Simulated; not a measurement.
## Relaxation path: GaSb (wurtzite type)

DFT, PBE, PAW with the program's default frozen-core files, scalar-relativistic; a Γ-centred 8×8×5 k mesh, Fermi–Dirac smearing of 0.05 eV, no spin polarisation. The run relaxes cell and atoms at a target pressure of 0.047 GPa.

Command: `dft run input.yaml --threads 1 --pin off --max-ram 3584MiB --backend cpu --events-out ev --progress --plain --runs-dir out` It took 82 s on 1 thread of Arm Neoverse V1, on a shared host, peak memory 0.4 GiB.

PAW: frozen-core files, cutoff 420 eV; forces are relaxed below 0.005 eV/Å.

Each step lists its enthalpy F + pV a cell above the last geometry, the pressure, the cell vectors (Å), and Cartesian positions (Å) with forces (eV/Å).

The first step:

```
step 1  dH = 12.44 meV  P = 1.22 GPa
  cell 4.3587 0.0000 0.0000  -2.1794 3.7748 0.0000  0.0000 0.0000 7.1048
  Ga 0.0000 2.5165 0.0000   0.0000 0.0000 0.0222
  Ga 2.1794 1.2583 3.5524   0.0000 0.0000 0.0222
  Sb 0.0000 2.5165 2.6714   0.0000 0.0000 -0.0222
  Sb 2.1794 1.2583 6.2238   0.0000 0.0000 -0.0222
```

Spin–orbit coupling is left out, which matters for the heavy atoms.

Task: Where does the relaxation end, and by which steps?

Result: After 4 geometries, with conventional a, b, c = 4.379, 4.379, 7.216 Å, at 29.952 Å³/atom (+2.49 % against the start) in space group P6_3mc, with a shortest distance of 2.686 Å. The further steps:
```
step 2  dH = 4.31 meV  P = -0.42 GPa
  cell 4.3813 0.0000 0.0000  -2.1907 3.7943 0.0000  0.0000 0.0000 7.2818
  Ga 0.0000 2.5296 0.0160   0.0000 0.0000 -0.0752
  Ga 2.1907 1.2648 3.6569   0.0000 0.0000 -0.0752
  Sb 0.0000 2.5296 2.7220   0.0000 0.0000 0.0751
  Sb 2.1907 1.2648 6.3629   0.0000 0.0000 0.0751
step 3  dH = 0.05 meV  P = 0.01 GPa
  cell 4.3805 0.0000 0.0000  -2.1903 3.7936 0.0000  0.0000 0.0000 7.2156
  Ga 0.0000 2.5291 0.0062   0.0000 0.0000 0.0069
  Ga 2.1903 1.2645 3.6140   0.0000 0.0000 0.0069
  Sb 0.0000 2.5291 2.7069   0.0000 0.0000 -0.0070
  Sb 2.1903 1.2645 6.3146   0.0000 0.0000 -0.0070
step 4  dH = 0.00 meV  P = 0.05 GPa
  cell 4.3785 0.0000 0.0000  -2.1893 3.7919 0.0000  0.0000 0.0000 7.2160
  Ga 0.0000 2.5279 0.0069   0.0000 0.0000 0.0004
  Ga 2.1893 1.2640 3.6149   0.0000 0.0000 0.0004
  Sb 0.0000 2.5279 2.7063   0.0000 0.0000 -0.0004
  Sb 2.1893 1.2640 6.3143   0.0000 0.0000 -0.0004
step 5  dH = -0.58 meV  P = 0.04 GPa  (same geometry on a basis chosen anew; earlier energies don't compare to the last digit)
  cell 4.3785 0.0000 0.0000  -2.1893 3.7919 0.0000  0.0000 0.0000 7.2160
  Ga 0.0000 2.5279 0.0069   0.0000 0.0000 0.0004
  Ga 2.1893 1.2640 3.6149   0.0000 0.0000 0.0004
  Sb 0.0000 2.5279 2.7063   0.0000 0.0000 -0.0004
  Sb 2.1893 1.2640 6.3143   0.0000 0.0000 -0.0004
```
